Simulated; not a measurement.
ZnSe as a honeycomb monolayer, relaxed with r2SCAN. In-plane lattice: a = 4.054 Å, b = 4.054 Å, γ = 120.0°; thickness between the outer nuclei 0.00 Å. Around Zn lie 3 Se at 2.34 Å; around Se lie 3 Zn at 2.34 Å.

The axes x, y and z are those of this cell:
```yaml
crystal:
  lattice:
    - [4.05428, 0.00000, 0.00000]
    - [-2.02714, 3.51111, 0.00000]
    - [0.00000, 0.00000, 24.60000]
  atoms:
    - { symbol: Zn, position: [0.33333, 0.66667, 0.33328] }
    - { symbol: Se, position: [0.66667, 0.33333, 0.33339] }
```
The sheet repeats along a and b alone.

Unstrained: The PBE gap is indirect, 1.875 eV (K to Γ), below the direct gap of 1.897 eV at Γ. The r2SCAN gap is direct at Γ: 2.461 eV. HSE06 gives a direct gap of 3.088 eV at Γ. Meshes: PBE 12×12×1, r2SCAN 12×12×1, HSE06 6×6×1. Strains are changes of length per length. After each strain the atoms were relaxed again with r2SCAN within the symmetry that the strain leaves, so tilts or polar shifts that break it weren't tested; points keep the names that they have in the unstrained zone. Spin-unpolarised throughout. Whether this structure exists isn't addressed.

Question: Estimate what in-plane biaxial +2.0 % does to the gap.

Answer: PBE: the gap goes from 1.875 to 1.541 eV (-0.334 eV). r2SCAN: the gap goes from 2.461 to 2.133 eV (-0.328 eV); it turns from direct (Γ) to indirect (K → Γ). HSE06: the gap goes from 3.088 to 2.768 eV (-0.320 eV); it turns from direct (Γ) to indirect (K → Γ). The r2SCAN energy rises by 14.2 meV an atom.

Question: Estimate what in-plane biaxial -5.0 % does to the gap.

Answer: PBE: the gap goes from 1.875 to 2.321 eV (+0.446 eV); it turns from indirect (K → Γ) to direct (Γ); least and direct gap lie within 0.04 eV, so its kind isn't settled. r2SCAN: the gap goes from 2.461 to 2.839 eV (+0.378 eV). HSE06: the gap goes from 3.088 to 3.383 eV (+0.295 eV). The r2SCAN energy rises by 79.3 meV an atom.

Question: Estimate what uniaxial -5.0 % along y, other directions held does to the gap.

Answer: PBE: the gap goes from 1.875 to 1.957 eV (+0.082 eV); it turns from indirect (K → Γ) to direct (Γ); least and direct gap lie within 0.04 eV, so its kind isn't settled. r2SCAN: the gap goes from 2.461 to 2.506 eV (+0.045 eV). HSE06: the gap goes from 3.088 to 3.116 eV (+0.028 eV). The r2SCAN energy rises by 28.2 meV an atom.

Question: Estimate what uniaxial +1.0 % along x, other directions held does to the gap.

Answer: PBE: the gap goes from 1.875 to 1.788 eV (-0.087 eV). r2SCAN: the gap goes from 2.461 to 2.363 eV (-0.098 eV). HSE06: the gap goes from 3.088 to 2.985 eV (-0.103 eV). The r2SCAN energy rises by 1.2 meV an atom.

The runs are scalar-relativistic, without spin-orbit coupling.

The meshes of the hybrids are coarse, so their gaps aren't converged to the digits shown.

For some runs the program warns that the potential is rough where the density is thin, which bears on empty states near the vacuum.

Wall times with 2 atoms in the input: PBE single point (5 runs), 4.1 to 7.9 s each; r2SCAN single point (5 runs), 9.6 to 21 s each; HSE06 single point (5 runs), 79 s to 2.8 min each. They ran on 4 threads of Arm Neoverse V2. Launch command: `dft run input.yaml --threads 4 --pin off --max-ram 5529MiB --backend cpu --events-out ev --progress --plain --runs-dir out`. The times give a sense of scale, and aren't a controlled comparison. The hosts were shared, so the times are rough. The program was a development build.
